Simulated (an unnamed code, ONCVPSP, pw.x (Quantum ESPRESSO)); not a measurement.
What a changed setting does to a pw.x run (bcc Ta)

Potential: optimised norm-conserving Vanderbilt (ONCV), ONCVPSP 4.0.1.1 (patched build), PBE; core [Kr] 4d10 4f14, reference 5s2 5p6 5d3 6s1.75 6p0.25; waves: 5s+6s: rc 1.75 bohr, ncon 4, nbas 7, qcut 5.5 1/bohr, 2 projectors; 5p+6p: rc 1.90 bohr, ncon 4, nbas 7, qcut 8.8 1/bohr, 2 projectors; 5d: rc 1.85 bohr, ncon 4, nbas 8, qcut 5.7 1/bohr, 2 projectors, debl 0.6 Ha; local part: polynomial inside 1.20 bohr (lpopt 5, dvloc0 6 Ha); core correction: Teter function fitted to the true core (icmod 2), fcfact 0.22.

The reference run (k-mesh 14³, cutoffs 80/320 Ry, Fermi–Dirac 0.01 Ry, mixing_beta 0.4, conv_thr 1e-9, no spin) gives -0.60 GPa at 18.192 Å³/atom, where all-electron LAPW gives 1.22 GPa. This run, with its own iteration cap, changes smearing to fermi, a wrong or extreme entry chosen on purpose.

```
&control
  calculation='scf', prefix='x', pseudo_dir='./', outdir='./tmp', tstress=.true., disk_io='none'
/
&system
  ibrav=0, nat=1, ntyp=1, ecutwfc=80, ecutrho=320, nbnd=14,
  occupations='smearing', smearing='fermi', degauss=0.01
/
&electrons
  conv_thr=1e-09, mixing_beta=0.4, electron_maxstep=70
/
ATOMIC_SPECIES
Ta 1.0 Ta.UPF
CELL_PARAMETERS angstrom
  -1.65681297 1.65681297 1.65681297
  1.65681297 -1.65681297 1.65681297
  1.65681297 1.65681297 -1.65681297
ATOMIC_POSITIONS crystal
Ta 0.0000 0.0000 0.0000
K_POINTS automatic
14 14 14 0 0 0
```

```bash
pw.x < Ta.scf.in > Ta.scf.out
```

How does the run end?

It stops with "set_occupations: smearing fermi unknown".

```
Error in routine  set_occupations (1):
      smearing fermi unknown
```

The run took about 0.5 s on one core of a shared host (Intel(R) Xeon(R) 6975P-C, 192 threads, 1512 GiB, load 69).

The version of Quantum ESPRESSO was 7.5.
